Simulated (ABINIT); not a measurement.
Crystal: CrN.

```xyz
2
Lattice="2.6065 0.0000 0.0000 0.0000 2.6065 0.0000 0.0000 0.0000 2.6065" Properties=species:S:1:pos:R:3 pbc="T T T"
Cr    0.0000    0.0000    0.0000
N     1.3032    1.3032    1.3032
```

The cell comes from a database or a generator and needn't be the stable form of this composition.

- Program: ABINIT 10.8.3 (patched build)
- Task: relaxation of cell and atoms
- Functional: LDA-Teter
- Potentials or basis: JTH PAW LDA v2.0
- Cutoff: 707 eV
- k mesh: 8 × 8 × 8
- Occupations: fermi-dirac, width 0.05 eV
- Spin: collinear spin, ferromagnetic start
- Starting moments: [3.0, 0.0] μB
- Hubbard terms: Cr d U = 3.5 eV, J = 0.7 eV

At the start: pressure -32.6 GPa; volume 8.85 Å³/atom.

Q: Where does the relaxation end?

A: Over 6 steps the energy falls by 143.4 meV/atom and the volume is 7.62 Å³/atom (-13.9 %); space group Pm-3m (No. 221, to 0.05 Å); moment 0.97 μB per cell.

The path:
```
step  energy change (eV)  largest force (eV/Å)  pressure (GPa)  volume (Å³)
   1              0.0000                0.0000          -32.65        17.71
   2             -0.2495                0.0000          -12.64        16.00
   3             -0.2857                0.0000            2.87        15.12
   4             -0.2867                0.0000           -0.76        15.28
   5             -0.2867                0.0000           -0.01        15.24
   6             -0.2867                0.0000            0.00        15.24
```

Final structure:
```
CELL_PARAMETERS angstrom
2.47952 0.00000 0.00000
0.00000 2.47952 0.00000
0.00000 0.00000 2.47952
ATOMIC_POSITIONS crystal
Cr 0.00000 0.00000 0.00000
N 0.50000 0.50000 0.50000
```

Caveat: a cell with one magnetic atom can't hold antiferromagnetic order, which such compounds often take.

The LDA-Teter+U cell relaxation behind this (2 atoms in its input) needed 2 min of wall time on one thread of AMD EPYC 9R45 (Zen 5). Launch command: `abinit run.abi > log 2>&1`. The host was shared with other jobs, which can slow a run.
